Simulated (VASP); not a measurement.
# GeSe (P6_3mc) in VASP: electric field gradients with PBE

Aim: the electric field gradients of GeSe with PBE.

Program: VASP 6.6.1. These are calculated values, not measurements. Logs are shortened: lines on timing, memory, paths and dates and some standing lists are left out, and cuts for length are marked.

### 1 The structure

It takes space group P6_3mc (No. 186, hexagonal). Conventional cell: a = 4.790 Å, b = 4.790 Å, c = 5.866 Å, α = 90.00°, β = 90.00°, γ = 120.00°. Around Ge (site symmetry 3m) lie 4 Se at 2.60 to 2.79 Å. Se (site symmetry 3m) has 4 Ge at 2.60 to 2.79 Å as nearest neighbours.

Measurements of this composition are mostly on another form, of space group No. 62.

### 2 Electric field gradients, PBE

File INCAR:

```
SYSTEM = GeSe
PREC     = Accurate       ! precision mode
ENCUT    = 520            ! plane-wave cutoff, eV
EDIFF    = 1E-8           ! SCF threshold, eV
ISMEAR   = -1             ! smearing method
SIGMA    = 0.05           ! smearing width, eV
LREAL    = .FALSE.        ! projectors in reciprocal space
LASPH    = .TRUE.         ! aspherical terms in the spheres
NELM     = 100            ! most SCF steps
ALGO     = Fast           ! electronic algorithm
ISIF     = 2              ! what is computed and relaxed
LWAVE    = .FALSE.        ! write WAVECAR
LCHARG   = .FALSE.        ! write CHGCAR
GGA      = PE             ! functional
LEFG     = .TRUE.       
NBANDS   = 28             ! bands
```

File KPOINTS:

```
Automatic mesh
0
G
  11 11 6
  0 0 0
```

File POSCAR:

```
GeSe
1.0
    4.7902833933      0.0000000000      0.0000000000
   -2.3951416966      4.1485071099      0.0000000000
    0.0000000000      0.0000000000      5.8658997548
Ge Se
2 2
Direct
    0.3333333333      0.6666666667     -0.0339820288
    0.6666666667      0.3333333333      0.4660179712
    0.3333333333      0.6666666667      0.4099820288
    0.6666666667      0.3333333333      0.9099820288
```

Potentials or basis: VASP PAW PBE potentials, release 64 (Ge_d, Se).

The run is started by

```sh
> cat potpaw_PBE.64/Ge_d/POTCAR potpaw_PBE.64/Se/POTCAR > POTCAR
> mpirun -np 1 vasp_std > vasp.out
```

OUTCAR:

```text
SYSTEM = GeSe
   PREC = Accurate
   ENCUT = 520
   EDIFF = 1E-8
   ISMEAR = -1
   LREAL = .FALSE.
   LASPH = .TRUE.
   NELM = 100
   ISIF = 2
   GGA = PE

 ion  position               nearest neighbor table
   1  0.333  0.667  0.966-   3 2.60   4 2.79   4 2.79   4 2.79
   2  0.667  0.333  0.466-   4 2.60   3 2.79   3 2.79   3 2.79
   3  0.333  0.667  0.410-   1 2.60   2 2.79   2 2.79   2 2.79
   4  0.667  0.333  0.910-   2 2.60   1 2.79   1 2.79   1 2.79

  LATTYP: Found a hexagonal cell.
 ALAT       =     4.7902833933
 C/A-ratio  =     1.2245412793

  Lattice vectors:

 A1 = (   4.7902833933,   0.0000000000,   0.0000000000)
 A2 = (  -2.3951416966,   4.1485071099,   0.0000000000)
 A3 = (   0.0000000000,   0.0000000000,   5.8658997548)

Analysis of symmetry for initial positions (statically):
=====================================================================
 Subroutine PRICEL returns:
 Original cell was already a primitive cell.

 Routine SETGRP: Setting up the symmetry group for a
 hexagonal supercell.

 Subroutine GETGRP returns: Found 12 space group operations
 (whereof  6 operations were pure point group operations)
 out of a pool of 24 trial point group operations.

The static configuration has the point symmetry C_3v.
 The point group associated with its full space group is C_6v.

Analysis of symmetry for dynamics (positions and initial velocities):
=====================================================================
 Subroutine PRICEL returns:
 Original cell was already a primitive cell.

 Routine SETGRP: Setting up the symmetry group for a
 hexagonal supercell.

 Subroutine GETGRP returns: Found 12 space group operations
 (whereof  6 operations were pure point group operations)
 out of a pool of 24 trial point group operations.

The dynamic configuration has the point symmetry C_3v.
 The point group associated with its full space group is C_6v.

 Subroutine INISYM returns: Found 12 space group operations
 (whereof  6 operations are pure point group operations),
 and found     1 'primitive' translations

----------------------------------------------------------------------------------------

                                     Primitive cell

  volume of cell :     116.5702

[... 140 lines left out ...]
  energy without entropy =      -16.54244984  energy(sigma->0) =      -16.54245363

 E-fermi :   3.1893     XC(G=0):  -8.5845

 val. band max:        2.6976691370   @ k =   0.3636   0.2727   0.1667
 cond. band min:       3.6540276347   @ k =   0.0909   0.0909   0.0000
 fundamental gap:      0.9563584977
 Fermi energy:         3.1892641372

 k-point     1 :       0.0000    0.0000    0.0000
  band No.  band energies     occupation
      1     -22.1011      2.00000
      2     -22.1011      2.00000
      3     -22.1010      2.00000
      4     -22.1010      2.00000
      5     -22.0846      2.00000
      6     -22.0795      2.00000
[... 733 lines left out ...]
     27       8.5645      0.00000
     28       8.8884      0.00000

 [... further k-points ...]

------------------------ aborting loop because EDIFF is reached ----------------------------------------

  FORCE on cell =-STRESS in cart. coord.  units (eV):
  Direction    XX          YY          ZZ          XY          YZ          ZX
  --------------------------------------------------------------------------------------
  -------------------------------------------------------------------------------------
  Total        0.0113335      0.0113335      0.0200480      0.0000000      0.0000000      0.0000000
  in kB        0.1557710      0.1557710      0.2755453      0.0000000      0.0000000      0.0000000
  external PRESSURE =       0.1956958 kB  Pullay stress =       0.0000000 kB

 VOLUME and BASIS-vectors are now :
 -----------------------------------------------------------------------------
  energy-cutoff  :      520.00
  volume of cell :      116.57
      direct lattice vectors                 reciprocal lattice vectors
     4.790283393  0.000000000  0.000000000     0.208755916  0.120525285  0.000000000
    -2.395141697  4.148507110  0.000000000     0.000000000  0.241050569  0.000000000
     0.000000000  0.000000000  5.865899755     0.000000000  0.000000000  0.170476831

 POSITION                                       TOTAL-FORCE (eV/Angst)
 -----------------------------------------------------------------------------------
     -0.00000      2.76567      5.66656         0.000000     -0.000000     -0.006539
      2.39514      1.38284      2.73361         0.000000      0.000000     -0.006539
     -0.00000      2.76567      2.40491        -0.000000      0.000000      0.006539
      2.39514      1.38284      5.33786         0.000000     -0.000000      0.006539
 -----------------------------------------------------------------------------------
    total drift:                               -0.000000     -0.000000     -0.000095

  FREE ENERGIE OF THE ION-ELECTRON SYSTEM (eV)
  ---------------------------------------------------
  free  energy   TOTEN  =       -16.5424574095 eV

  energy  without entropy=      -16.5424498427  energy(sigma->0) =      -16.54245363

 Electric field gradients (V/A^2)
---------------------------------------------------------------------
 ion       V_xx      V_yy      V_zz      V_xy      V_xz      V_yz
---------------------------------------------------------------------
   1      16.031    16.028   -32.059    -0.003    -0.000     0.000
   2      16.031    16.028   -32.059    -0.003     0.000    -0.000
   3     -10.258   -10.257    20.515     0.000    -0.000     0.000
   4     -10.258   -10.257    20.515     0.000     0.000    -0.000
---------------------------------------------------------------------

 Electric field gradients after diagonalization (V/A^2)
 (convention: |V_zz| > |V_xx| > |V_yy|)
----------------------------------------------------------------------
 ion       V_xx      V_yy      V_zz     asymmetry (V_yy - V_xx)/ V_zz
----------------------------------------------------------------------
   1      16.033    16.026   -32.059       0.000
   2      16.033    16.026   -32.059       0.000
   3     -10.258   -10.257    20.515       0.000
   4     -10.258   -10.257    20.515       0.000
----------------------------------------------------------------------

           NMR quadrupolar parameters

 Cq : quadrupolar parameter    Cq=e*Q*V_zz/h
 eta: asymmetry parameters     (V_yy - V_xx)/ V_zz
 Q  : nuclear electric quadrupole moment in mb (millibarn)
----------------------------------------------------------------------
 ion       Cq(MHz)       eta       Q (mb)
----------------------------------------------------------------------
   1      -0.078       0.000       1.000
   2      -0.078       0.000       1.000
   3       0.050       0.000       1.000
   4       0.050       0.000       1.000
----------------------------------------------------------------------
```

OSZICAR:

```text
N       E                     dE             d eps       ncg     rms          rms(c)
DAV:   1     0.355342387171E+03    0.35534E+03   -0.19442E+04  4360   0.271E+03
DAV:   2     0.438748226740E+02   -0.31147E+03   -0.30096E+03  3660   0.707E+02
DAV:   3    -0.137593026028E+02   -0.57634E+02   -0.56580E+02  4336   0.167E+02
DAV:   4    -0.167617453642E+02   -0.30024E+01   -0.29919E+01  4208   0.435E+01
DAV:   5    -0.168236634535E+02   -0.61918E-01   -0.61906E-01  4152   0.689E+00    0.457E+00
RMM:   6    -0.165445947687E+02    0.27907E+00   -0.38282E-01  4657   0.297E+00    0.275E+00
RMM:   7    -0.165408976848E+02    0.36971E-02   -0.10804E-01  5164   0.160E+00    0.127E+00
RMM:   8    -0.165422305086E+02   -0.13328E-02   -0.14894E-02  4816   0.106E+00    0.144E-01
RMM:   9    -0.165419158154E+02    0.31469E-03   -0.37949E-03  5040   0.494E-01    0.636E-02
RMM:  10    -0.165423913558E+02   -0.47554E-03   -0.11946E-03  5302   0.250E-01    0.157E-02
RMM:  11    -0.165424463100E+02   -0.54954E-04   -0.23243E-04  4986   0.111E-01    0.104E-02
RMM:  12    -0.165424556730E+02   -0.93630E-05   -0.44664E-05  5698   0.444E-02    0.447E-03
RMM:  13    -0.165424570951E+02   -0.14220E-05   -0.69444E-06  5549   0.155E-02    0.179E-03
RMM:  14    -0.165424573512E+02   -0.25615E-06   -0.12792E-06  5537   0.641E-03    0.815E-04
RMM:  15    -0.165424574142E+02   -0.62958E-07   -0.18465E-07  4399   0.238E-03    0.230E-04
RMM:  16    -0.165424574095E+02    0.47048E-08   -0.39545E-08  3410   0.118E-03
   1 F= -.16542457E+02 E0= -.16542454E+02  d E =-.756681E-05
```

Wall time 90 s (1 thread of Intel Xeon 6975P-C (Granite Rapids), shared host); peak memory 0.35 GiB.

Results:

| Item | Value |
| --- | --- |
| Free energy | -16.5425 eV |
| Pressure | 0.0 GPa |
| Largest force | 0.007 eV/Å |
| Band gap on the k mesh | 0.96 eV, indirect (least direct gap 1.34 eV) |

Forces on the atoms (eV/Å):
```
Ge   0.000  0.000 -0.007
Ge   0.000  0.000 -0.007
Se   0.000  0.000  0.007
Se   0.000  0.000  0.007
```

Electric field gradients, principal values (V/Å²):
```tsv
atom	Vxx	Vyy	Vzz
1 Ge	16.026	16.033	-32.059
2 Ge	16.026	16.033	-32.059
3 Se	-10.257	-10.258	20.515
4 Se	-10.257	-10.258	20.515
```

Caveat: an odd mesh through Γ misses points on the zone boundary, where band edges often lie.
